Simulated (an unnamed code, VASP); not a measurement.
# Cross-check of Ni10O (O/Ni(110)) between VASP and the unnamed code, part 2 of 3

Aim: how closely do two programs agree when they are given the same cell, functional and k mesh? Of the first pair: The structure shown is the start of the unnamed-code relaxation below; VASP solves that cell, so the two are compared at the walk's first step.

VASP 6.6.1 and the unnamed code.

So far: The starting structure; the unnamed code: relaxation, PBE.

## Step 3: VASP: single point, PBE, start cell, pair 1

Level of this step: PBE, spin-polarised from a ferromagnetic start; plane waves and PAW (Ni, O) (VASP).

The same cell, functional, mesh and smearing now go to VASP, with its own data sets.

Lines of VASP's logs that name or quote its potential files are left out.

Contents of INCAR:

```
SYSTEM = Ni10O
PREC = Accurate
ENCUT = 520
EDIFF = 1E-06
NELM = 200
ISMEAR = -1
SIGMA = 0.1
LREAL = .FALSE.
ALGO = Normal
GGA = PE
NBANDS = 151
ISPIN = 2
MAGMOM = 0.83 0.67 0.76 0.51 0.73 0.83 0.7 0.76 0.75 0.73 0.83 0.7 0.76 0.75 0.73 0.83 0.67 0.76 0.51 0.73 0.12 0.12
LASPH = .TRUE.
LMAXMIX = 4
LORBIT = 11
LWAVE = .FALSE.
LCHARG = .FALSE.
ISIF = 2
LDIPOL = .TRUE.
IDIPOL = 3
DIPOL = 0.5 0.5 0.502
LVHAR = .TRUE.
GGA_COMPAT = .FALSE.
NELMDL = -8
KPAR = 4
```

Contents of POSCAR:

```
Ni10O
1.0
    7.0400000000      0.0000000000      0.0000000000
    0.0000000000      4.9780317396      0.0000000000
    0.0000000000      0.0000000000     23.3614697668
Ni O
20 2
Direct
    0.0000000000      0.0000000261      0.3852497334
    0.2500000000      0.2500000262      0.4385215529
    0.0000000000      0.0000000261      0.4904099406
    0.2500000000      0.2500000262      0.5465701913
    0.0000000000      0.0000000261      0.5933475136
    0.0000000000      0.5000000261      0.3852497334
    0.2500000000      0.7500000261      0.4385215529
    0.0000000000      0.5000000261      0.4904099406
    0.2500000000      0.7500000261      0.5465701913
    0.0000000000      0.5000000261      0.5933475136
    0.5000000000      0.0000000261      0.3852497334
    0.7500000000      0.2500000262      0.4385215529
    0.5000000000      0.0000000261      0.4904099406
    0.7500000000      0.2500000262      0.5465701913
    0.5000000000      0.0000000261      0.5933475136
    0.5000000000      0.5000000261      0.3852497334
    0.7500000000      0.7500000261      0.4385215529
    0.5000000000      0.5000000261      0.4904099406
    0.7500000000      0.7500000261      0.5465701913
    0.5000000000      0.5000000261      0.5933475136
    0.2500000000      0.2500000262      0.6147502766
    0.7500000000      0.7500000261      0.6147502766
```

Contents of KPOINTS:

```
Automatic mesh
0
Gamma
5 6 1
0 0 0
```

The projector-augmented-wave data sets are Ni and O (PBE family, release 64).

The run is started by

```sh
> mpirun -np 4 vasp_std
```

Numbers of over 12 decimals in the logs are rounded to 6 here.

Output:

```text
[banner, memory and clock lines left out]
running    4 mpi-ranks, on    1 nodes
 distrk:  each k-point on    1 cores,    4 groups
 distr:  one band on    1 cores,    1 groups

 POSCAR found type information on POSCAR NiO
 POSCAR found :  2 types and      22 ions
|                                                                             |
|               ----> ADVICE to this user running VASP <----                  |
|                                                                             |
|     You have a (more or less) 'large supercell' and for larger cells it     |
|     might be more efficient to use real-space projection operators.         |
|     Therefore, try LREAL= Auto in the INCAR file.                           |
|     Mind: For very accurate calculation, you might also keep the            |
|     reciprocal projection scheme (i.e. LREAL=.FALSE.).                      |
|                                                                             |

 LDA part: xc-table for (Slater+PW92), standard interpolation
 POSCAR, INCAR and KPOINTS ok, starting setup
 FFT: planning ... GRIDC
 FFT: planning ... GRID_SOFT
 FFT: planning ... GRID
 WAVECAR not read
 entering main loop
       N       E                     dE             d eps       ncg     rms          rms(c)
DAV:   1     0.166795693580E+04    0.16680E+04   -0.89903E+04  7256   0.141E+03
DAV:   2     0.846890234857E+02   -0.15833E+04   -0.14835E+04  7248   0.328E+02
DAV:   3    -0.117127796882E+03   -0.20182E+03   -0.18108E+03  8920   0.143E+02
DAV:   4    -0.133148418185E+03   -0.16021E+02   -0.15388E+02  7968   0.400E+01
DAV:   5    -0.133446227910E+03   -0.29781E+00   -0.29739E+00  7922   0.548E+00
DAV:   6    -0.133457375268E+03   -0.11147E-01   -0.11147E-01 10419   0.800E-01
DAV:   7    -0.133457578186E+03   -0.20292E-03   -0.20292E-03  9186   0.104E-01
DAV:   8    -0.133457585032E+03   -0.68463E-05   -0.68464E-05 10163   0.171E-02    0.489E+01
DAV:   9    -0.139507838402E+03   -0.60503E+01   -0.16563E+02  8841   0.126E+02    0.655E+01
DAV:  10    -0.141631848409E+03   -0.21240E+01   -0.10720E+02  8238   0.150E+02    0.714E+01
DAV:  11    -0.168470501157E+03   -0.26839E+02   -0.90767E+01  8731   0.112E+02    0.920E+01
DAV:  12    -0.124243382206E+03    0.44227E+02   -0.67926E+01  8963   0.726E+01    0.473E+01
DAV:  13    -0.116765294353E+03    0.74781E+01   -0.29796E+01  8510   0.737E+01    0.429E+01
DAV:  14    -0.114442071059E+03    0.23232E+01   -0.36986E+01  8065   0.625E+01    0.284E+01
[...]
DAV:  44    -0.111855486402E+03   -0.18429E-04   -0.74219E-08  5021   0.101E-03    0.282E-03
DAV:  45    -0.111855514272E+03   -0.27870E-04   -0.12311E-07  5008   0.123E-03    0.181E-03
DAV:  46    -0.111855542940E+03   -0.28668E-04   -0.28173E-07  5179   0.161E-03    0.882E-04
DAV:  47    -0.111855555677E+03   -0.12736E-04   -0.13295E-07  5032   0.107E-03    0.959E-04
DAV:  48    -0.111855560865E+03   -0.51879E-05   -0.34234E-08  4872   0.554E-04    0.837E-04
DAV:  49    -0.111855565759E+03   -0.48947E-05   -0.44554E-08  4865   0.522E-04    0.664E-04
DAV:  50    -0.111855568529E+03   -0.27696E-05   -0.32067E-08  4804   0.367E-04    0.578E-04
DAV:  51    -0.111855569219E+03   -0.69054E-06   -0.87804E-09  4818   0.264E-04
   1 F= -.11185557E+03 E0= -.11125281E+03  d E =-.120552E+01  mag=    12.5131
```

Parts of OUTCAR (step 3):

```text
ion  position               nearest neighbor table
   1  0.000  0.000  0.385-   3 2.46   6 2.49   6 2.49  17 2.49   7 2.49   2 2.49  12 2.49
   2  0.250  0.250  0.439-   8 2.47  18 2.47  13 2.47   3 2.47   7 2.49   7 2.49   6 2.49  16 2.49
                             1 2.49  11 2.49   4 2.52
   3  0.000  0.000  0.490-   5 2.40   1 2.46   7 2.47  17 2.47  12 2.47   2 2.47   8 2.49   8 2.49
                            19 2.52   9 2.52  14 2.52   4 2.52
   4  0.250  0.250  0.547-  21 1.59  20 2.42  10 2.42   5 2.42  15 2.42   9 2.49   9 2.49  18 2.52
                             8 2.52  13 2.52   3 2.52   2 2.52
   5  0.000  0.000  0.593-  22 2.21  21 2.21   3 2.40   9 2.42  19 2.42  14 2.42   4 2.42  10 2.49
                            10 2.49
   6  0.000  0.500  0.385-   8 2.46   1 2.49   1 2.49  12 2.49   2 2.49  17 2.49   7 2.49
   7  0.250  0.750  0.439-   3 2.47   8 2.47  13 2.47  18 2.47   2 2.49   2 2.49  11 2.49   6 2.49
                            16 2.49   1 2.49   9 2.52
   8  0.000  0.500  0.490-  10 2.40   6 2.46   2 2.47  12 2.47   7 2.47  17 2.47   3 2.49   3 2.49
                             4 2.52  14 2.52  19 2.52   9 2.52
   9  0.250  0.750  0.547-   5 2.42  10 2.42  15 2.42  20 2.42   4 2.49   4 2.49  13 2.52   8 2.52
                            18 2.52   3 2.52   7 2.52
  10  0.000  0.500  0.593-  21 2.21  22 2.21   8 2.40   4 2.42  14 2.42   9 2.42  19 2.42   5 2.49
                             5 2.49
  11  0.500  0.000  0.385-  13 2.46  16 2.49  16 2.49  17 2.49   7 2.49   2 2.49  12 2.49
  12  0.750  0.250  0.439-   8 2.47  18 2.47  13 2.47   3 2.47  17 2.49  17 2.49  16 2.49   6 2.49
                            11 2.49   1 2.49  14 2.52
  13  0.500  0.000  0.490-  15 2.40  11 2.46   7 2.47  17 2.47   2 2.47  12 2.47  18 2.49  18 2.49
                            19 2.52   9 2.52  14 2.52   4 2.52
  14  0.750  0.250  0.547-  10 2.42  20 2.42  15 2.42   5 2.42  19 2.49  19 2.49  18 2.52   8 2.52
                            13 2.52   3 2.52  12 2.52
  15  0.500  0.000  0.593-  22 2.21  21 2.21  13 2.40   9 2.42  19 2.42  14 2.42   4 2.42  20 2.49
                            20 2.49
  16  0.500  0.500  0.385-  18 2.46  11 2.49  11 2.49   2 2.49  12 2.49   7 2.49  17 2.49
  17  0.750  0.750  0.439-   3 2.47   8 2.47  13 2.47  18 2.47  12 2.49  12 2.49   6 2.49   1 2.49
                            16 2.49  11 2.49  19 2.52
  18  0.500  0.500  0.490-  20 2.40  16 2.46   2 2.47  12 2.47  17 2.47   7 2.47  13 2.49  13 2.49
                             4 2.52  14 2.52   9 2.52  19 2.52
  19  0.750  0.750  0.547-  22 1.59  10 2.42  15 2.42  20 2.42   5 2.42  14 2.49  14 2.49   3 2.52
                            18 2.52  13 2.52   8 2.52  17 2.52
  20  0.500  0.500  0.593-  21 2.21  22 2.21  18 2.40  14 2.42   4 2.42   9 2.42  19 2.42  15 2.49
                            15 2.49
  21  0.250  0.250  0.615-   4 1.59  10 2.21  20 2.21  15 2.21   5 2.21
  22  0.750  0.750  0.615-  19 1.59  10 2.21  15 2.21   5 2.21  20 2.21

  LATTYP: Found a simple orthorhombic cell.
 ALAT       =     4.9780317396
 B/A-ratio  =     1.4142135624
 C/A-ratio  =     4.6929129802

 Subroutine GETGRP returns: Found  4 space group operations
 (whereof  2 operations were pure point group operations)

The static configuration has the point symmetry C_2 .
 The point group associated with its full space group is C_2v.

 Found     12 irreducible k-points:

   k-points           NKPTS =     12   k-points in BZ     NKDIM =     12   number of bands    NBANDS=    151

   dimension x,y,z NGX =    54 NGY =   40 NGZ =  180
   dimension x,y,z NGXF=   108 NGYF=   80 NGZF=  360

   ENCUT  =  520.0 eV  38.22 Ry    6.18 a.u.  13.09  9.26 43.44*2*pi/ulx,y,z

   NELECT =     212.0000    total number of electrons

 k-points in reciprocal lattice and weights: Automatic mesh
   0.00000000  0.00000000  0.00000000       0.033
   0.20000000  0.00000000  0.00000000       0.067
   0.40000000  0.00000000  0.00000000       0.067
   0.00000000  0.16666667  0.00000000       0.067
   0.20000000  0.16666667  0.00000000       0.133
   0.40000000  0.16666667  0.00000000       0.133
   0.00000000  0.33333333  0.00000000       0.067
   0.20000000  0.33333333  0.00000000       0.133
   0.40000000  0.33333333  0.00000000       0.133
   0.00000000  0.50000000  0.00000000       0.033
   0.20000000  0.50000000  0.00000000       0.067
   0.40000000  0.50000000  0.00000000       0.067

 dipolmoment           0.000000      0.000000      0.028016 electrons x Angstroem

 average (electrostatic) potential at core
       1 -91.6534       2 -91.9564       3 -92.0162       4 -92.6730       5 -91.8672
       6 -91.6534       7 -91.9396       8 -92.0162       9 -91.8541      10 -91.8672
      11 -91.6534      12 -91.9396      13 -92.0162      14 -91.8541      15 -91.8672
      16 -91.6534      17 -91.9564      18 -92.0162      19 -92.6730      20 -91.8672
      21 -77.6718      22 -77.6718

 E-fermi :  -0.6268

 spin component 1
[...]
...

 k-point     3 :       0.4000    0.0000    0.0000
  band No.  band energies     occupation
    ...
    108      -1.1675      0.99553
    109      -0.9809      0.97181
    110      -0.9206      0.94967
    111      -0.9038      0.94101
    112      -0.8951      0.93599
    113      -0.1305      0.00694
    114       0.3473      0.00006
    115       0.5541      0.00001
    116       0.5776      0.00001
    117       0.6124      0.00000
    ...

 k-point     4 :       0.0000    0.1667    0.0000
  band No.  band energies     occupation
    ...
    108      -1.0804      0.98939
    109      -1.0188      0.98053
    110      -1.0097      0.97872
    111      -0.8717      0.92046
    112      -0.8320      0.88614
    113      -0.6262      0.49850
    114      -0.3609      0.06542
    115      -0.2854      0.03185
    116      -0.0352      0.00269
    117       0.0631      0.00101
    ...

 k-point     5 :       0.2000    0.1667    0.0000
  band No.  band energies     occupation
    ...
    109      -1.0472      0.98527
    110      -0.9841      0.97268
    111      -0.8559      0.90806
    112      -0.7307      0.73865
    113      -0.6286      0.50440
    114      -0.4636      0.16355
    115      -0.0805      0.00422
    116       0.0288      0.00142
    117       0.2367      0.00018
    118       0.5095      0.00001
    ...

 k-point     6 :       0.4000    0.1667    0.0000
  band No.  band energies     occupation
    ...
    108      -1.1811      0.99610
    109      -1.0742      0.98873
    110      -1.0723      0.98851
    111      -0.8129      0.86542
    112      -0.7312      0.73962
    113      -0.5965      0.42469
    114      -0.4413      0.13529
    115       0.1855      0.00030
    116       0.4259      0.00003
    117       0.4974      0.00001
    ...

 spin component 2
 k-point     1 :       0.0000    0.0000    0.0000
  band No.  band energies     occupation
    ...
     92      -0.6773      0.62353
     93      -0.6699      0.60598
     94      -0.6657      0.59603
     95      -0.6584      0.57827
     96      -0.6571      0.57498
     97      -0.6232      0.49099
     98      -0.6068      0.44997
     99      -0.5945      0.41982
    100      -0.5445      0.30508
    101      -0.5381      0.29156
    ...

 k-point     2 :       0.2000    0.0000    0.0000
  band No.  band energies     occupation
    ...
     92      -0.7379      0.75229
     93      -0.7208      0.71899
     94      -0.6582      0.57782
     95      -0.6577      0.57649
     96      -0.6551      0.57006
     97      -0.5787      0.38190
     98      -0.5765      0.37664
     99      -0.5762      0.37613
    100      -0.5637      0.34707
    101      -0.5341      0.28337
    ...

  Total       -9.1970433     -3.6474440     20.8104291      0.0000000      0.0000000      0.0000000
  in kB      -17.9981691     -7.1378716     40.7250039      0.0000000      0.0000000      0.0000000
  external PRESSURE =       5.1963210 kB  Pullay stress =       0.0000000 kB

  energy-cutoff  :      520.00
  volume of cell :      818.71
      direct lattice vectors                 reciprocal lattice vectors
     7.040000000  0.000000000  0.000000000     0.142045455  0.000000000  0.000000000
     0.000000000  4.978031740  0.000000000     0.000000000  0.200882608  0.000000000
     0.000000000  0.000000000 23.361469767     0.000000000  0.000000000  0.042805526

 POSITION                                       TOTAL-FORCE (eV/Angst)
 -----------------------------------------------------------------------------------
      0.00000      0.00000      9.00000         0.000000     -0.000000      0.583619
      1.76000      1.24451     10.24451         0.000000     -0.000000     -0.483732
      0.00000      0.00000     11.45670         0.000000     -0.000000     -0.302270
      1.76000      1.24451     12.76868         0.000000     -0.000000     -6.143477
      0.00000      0.00000     13.86147         0.000000      0.000000      0.567063
      0.00000      2.48902      9.00000         0.000000     -0.000000      0.583619
      1.76000      3.73352     10.24451         0.000000     -0.000000     -0.600281
      0.00000      2.48902     11.45670        -0.000000     -0.000000     -0.302270
      1.76000      3.73352     12.76868         0.000000     -0.000000     -0.791912
      0.00000      2.48902     13.86147         0.000000      0.000000      0.567063
      3.52000      0.00000      9.00000         0.000000     -0.000000      0.583619
      5.28000      1.24451     10.24451         0.000000     -0.000000     -0.600281
      3.52000      0.00000     11.45670        -0.000000     -0.000000     -0.302270
      5.28000      1.24451     12.76868         0.000000     -0.000000     -0.791912
      3.52000      0.00000     13.86147         0.000000      0.000000      0.567063
      3.52000      2.48902      9.00000         0.000000     -0.000000      0.583619
      5.28000      3.73352     10.24451         0.000000     -0.000000     -0.483732
      3.52000      2.48902     11.45670         0.000000     -0.000000     -0.302270
      5.28000      3.73352     12.76868         0.000000     -0.000000     -6.143477
      3.52000      2.48902     13.86147         0.000000      0.000000      0.567063
      1.76000      1.24451     14.36147         0.000000      0.000000      6.322580
      5.28000      3.73352     14.36147         0.000000      0.000000      6.322580
 -----------------------------------------------------------------------------------
    total drift:                               -0.000127     -0.000163      0.007071

  FREE ENERGIE OF THE ION-ELECTRON SYSTEM (eV)
  ---------------------------------------------------
  free  energy   TOTEN  =      -111.8555692193 eV

  energy  without entropy=     -110.6500525367  energy(sigma->0) =     -111.25281088

 vacuum level on the upper side and lower side of the slab         4.010         3.866

 total charge
# of ion       s       p       d       tot
------------------------------------------
    1        0.463   0.294   8.322   9.079
    2        0.494   0.472   8.302   9.268
    3        0.493   0.497   8.322   9.312
    4        0.582   0.759   8.478   9.819
    5        0.422   0.364   8.391   9.178
    6        0.463   0.294   8.322   9.079
    7        0.492   0.466   8.303   9.261
    8        0.493   0.497   8.322   9.312
    9        0.490   0.461   8.353   9.304
   10        0.422   0.364   8.391   9.178
   11        0.463   0.294   8.322   9.079
   12        0.492   0.466   8.303   9.261
   13        0.493   0.497   8.322   9.312
   14        0.490   0.461   8.353   9.304
   15        0.422   0.364   8.391   9.178
   16        0.463   0.294   8.322   9.079
   17        0.494   0.472   8.302   9.268
   18        0.493   0.497   8.322   9.312
   19        0.582   0.759   8.478   9.819
   20        0.422   0.364   8.391   9.178
   21        1.588   3.348   0.000   4.936
   22        1.588   3.348   0.000   4.936
--------------------------------------------------
tot         12.806  15.633 167.012 195.450

 magnetization (x)
# of ion       s       p       d       tot
------------------------------------------
    1        0.001  -0.012   0.781   0.771
    2       -0.004  -0.024   0.633   0.605
    3       -0.006  -0.021   0.704   0.677
    4       -0.004  -0.009   0.275   0.262
    5       -0.007  -0.011   0.594   0.576
    6        0.001  -0.012   0.781   0.771
    7       -0.007  -0.023   0.676   0.645
    8       -0.006  -0.021   0.704   0.677
    9       -0.008  -0.022   0.697   0.667
   10       -0.007  -0.011   0.594   0.576
   11        0.001  -0.012   0.781   0.771
   12       -0.007  -0.023   0.676   0.645
   13       -0.006  -0.021   0.704   0.677
   14       -0.008  -0.022   0.697   0.667
   15       -0.007  -0.011   0.594   0.576
   16        0.001  -0.012   0.781   0.771
   17       -0.004  -0.024   0.633   0.605
   18       -0.006  -0.021   0.704   0.677
   19       -0.004  -0.009   0.275   0.262
   20       -0.007  -0.011   0.594   0.576
   21        0.001   0.077   0.000   0.078
   22        0.001   0.077   0.000   0.078
--------------------------------------------------
tot         -0.089  -0.177  12.876  12.610

[... 4 further parts left out ...]
```

## Step 4: Differences

Known differences besides the potentials themselves: VASP starts from the moments at which the unnamed code ended; the data sets hold 372 valence electrons in the unnamed code (on its default PAW (the set named soft_2) files) and 212 in VASP; the cutoff is 420 eV in the unnamed code and 520 eV in VASP. Total energies have different zeros and are not compared.

Forces on 7 of the 22 atoms, those with the largest forces and the largest differences (eV/Å; atoms numbered as in POSCAR):

```tsv
atom	unnamed code x, y, z	VASP x, y, z
Ni4	0.000, 0.000, -5.941	0.000, 0.000, -6.143
Ni9	0.000, 0.000, -0.796	0.000, 0.000, -0.792
Ni12	0.000, 0.000, -0.620	0.000, 0.000, -0.600
Ni14	0.000, 0.000, -0.796	0.000, 0.000, -0.792
Ni19	0.000, 0.000, -5.941	0.000, 0.000, -6.143
O21	0.000, 0.000, 6.176	0.000, 0.000, 6.323
O22	0.000, 0.000, 6.176	0.000, 0.000, 6.323
```

The forces differ by 44 meV/Å r.m.s., which is 2.8 % of the r.m.s. force of 1.561 eV/Å (both taken over all components). Moments aren't recorded for both runs of this pair, so they may hold unlike magnetic states. Where the cell holds vacuum, a pressure given here is an average over it and none of the material.

## Step 5: unnamed code: relaxation, PBE

This run makes the geometry at which the two programs are then compared.

The structure compared here is the end of the unnamed-code relaxation.

This is the run of step 2 again, met here at its other cell.

[end of part 2 of 3]

[Lines on the potential files, build, host, timing and source positions are cut from VASP's logs without a mark.]

[Logs are printed without paths, hosts, clocks, repeated set-up lines and the standing remarks that a program may print on its own settings, such as how far it seeks lower states.]

[Hosts, paths, dates, database ids (printed as entryN), source tags and the programs' standing remarks are cut or masked in the printed files.]

[VASP runs that did not converge can be left out without a line of their own.]
